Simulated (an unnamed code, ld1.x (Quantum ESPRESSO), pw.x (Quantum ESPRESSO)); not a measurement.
**From atom to crystal: TM potential for osmium (Os)**

ld1.x (Quantum ESPRESSO) 7.5 input, shortened:

```
&input
   title='Os', zed=76., rel=1, dft='PBE', iswitch=3,
   config='[Xe] 4f14 5d6 6s2 6p0'
 /
 &inputp
   pseudotype=2, tm=.true., lloc=1,
   nlcc=.true., new_core_ps=.true., rcore=1.90
 /
3
6S  1  0   2.00   0.00  2.10  2.10  0.0
5D  3  2   6.00   0.00  2.40  2.40  0.0
6P  2  1   0.00   0.00  3.20  3.20  0.0
 &test
   configts(1)='5d6 6s2 6p0'
 /
```

Crystal test: bcc Os in pw.x 7.5, no spin, 15³ k-points, Fermi–Dirac smearing 0.01 Ry, cutoffs 50/200 Ry. The reference is all-electron LAPW (unnamed code) with the same functional, mesh and smearing; V0 and B0 come from Birch–Murnaghan fits to the pressures at five volumes. Errors are pseudo minus all-electron; Δ is the rms difference of the E(V) curves that follow from these fits, minima aligned, over ±6 % about the mean V0. Mesh and smearing are coarse, so the numbers serve the comparison and aren't converged zero-temperature values; the lattice is a test structure that the element need not adopt.

All-electron: a0 = 3.093 Å (V0 = 14.79 Å³/atom), B0 = 347.4 GPa.

Question: How far does the potential miss the all-electron equation of state?

Answer: mean pressure error (GPa): +48.56. The pressure does not cross zero within the volumes sampled, so no fit is given. The largest radius (3.20 bohr) exceeds half the bond length (2.53 bohr), so the spheres overlap, which is one possible source of error among others. This is a poor potential for the solid.

```
V (Å³/atom)  P all-electron (GPa)  P pseudo (GPa)
     14.054                 20.14           79.48
     14.424                  9.33           62.60
     14.794                 -0.02           47.91
     15.164                 -8.10           35.11
     15.534                -15.08           23.96
```

Question: At the middle volume, how do free energy and pressure move when the wave cutoff is lowered (ecutrho kept at four times it)?

Answer:

```
cutoff (Ry)  shift of F (meV/atom)  shift of P (GPa)
         22                +2673.8           -127.93
         30                 +158.9            -13.70
         40                   +2.9             +0.17
```

Input at the middle volume:

```
&control
  calculation='scf', prefix='x', pseudo_dir='./', outdir='./tmp', tstress=.true., disk_io='none'
/
&system
  ibrav=0, nat=1, ntyp=1, ecutwfc=50, ecutrho=200, nbnd=11,
  occupations='smearing', smearing='fd', degauss=0.01
/
&electrons
  conv_thr=1e-09, mixing_beta=0.4, electron_maxstep=70
/
ATOMIC_SPECIES
Os 1.0 Os.UPF
CELL_PARAMETERS angstrom
  -1.54647133 1.54647133 1.54647133
  1.54647133 -1.54647133 1.54647133
  1.54647133 1.54647133 -1.54647133
ATOMIC_POSITIONS crystal
Os 0.0000 0.0000 0.0000
K_POINTS automatic
15 15 15 0 0 0
```

```bash
pw.x < Os.scf.in > Os.scf.out
```

Lines of the output:

```
Message from routine setup:
     using ibrav=0 with symmetry is DISCOURAGED, use correct ibrav instead
     lattice parameter (alat)  =       5.0618  a.u.
     unit-cell volume          =      99.8349 (a.u.)^3
     number of electrons       =         8.00
     number of Kohn-Sham states=           11
     kinetic-energy cutoff     =      50.0000  Ry
     charge density cutoff     =     200.0000  Ry
     scf convergence threshold =      1.0E-09
     Exchange-correlation= PBE
     number of k points=   120  Fermi-Dirac smearing, width (Ry)=  0.0100
     iteration #  1     ecut=    50.00 Ry     beta= 0.40
     total energy              =     -42.50783304 Ry
     estimated scf accuracy    <       0.00822689 Ry
     iteration #  2     ecut=    50.00 Ry     beta= 0.40
     total energy              =     -42.50794914 Ry
     estimated scf accuracy    <       0.00131718 Ry
     iteration #  3     ecut=    50.00 Ry     beta= 0.40
     total energy              =     -42.50812239 Ry
     estimated scf accuracy    <       0.00005524 Ry
     iteration #  4     ecut=    50.00 Ry     beta= 0.40
     total energy              =     -42.50812456 Ry
     estimated scf accuracy    <       0.00000045 Ry
     iteration #  5     ecut=    50.00 Ry     beta= 0.40
     total energy              =     -42.50812463 Ry
     estimated scf accuracy    <       0.00000003 Ry
     iteration #  6     ecut=    50.00 Ry     beta= 0.40
     the Fermi energy is    18.6781 ev
!    total energy              =     -42.50812463 Ry
     estimated scf accuracy    <          6.8E-11 Ry
     smearing contrib. (-TS)   =      -0.00642222 Ry
     The total energy is F=E-TS. E is the sum of the following terms:
     one-electron contribution =      16.48148116 Ry
     hartree contribution      =       1.10192152 Ry
     xc contribution           =     -20.23594661 Ry
     ewald contribution        =     -39.84915848 Ry
     convergence has been achieved in   6 iterations
          total   stress  (Ry/bohr**3)                   (kbar)     P=      479.08
     Message from routine punch:
     Nothing written, as per user request (disk_io='none')
```

The run at the middle volume (120 k-points, 6 iterations) took about 6.1 s on one core of a shared host (Neoverse-V2, 96 threads, 742 GiB, load 48).
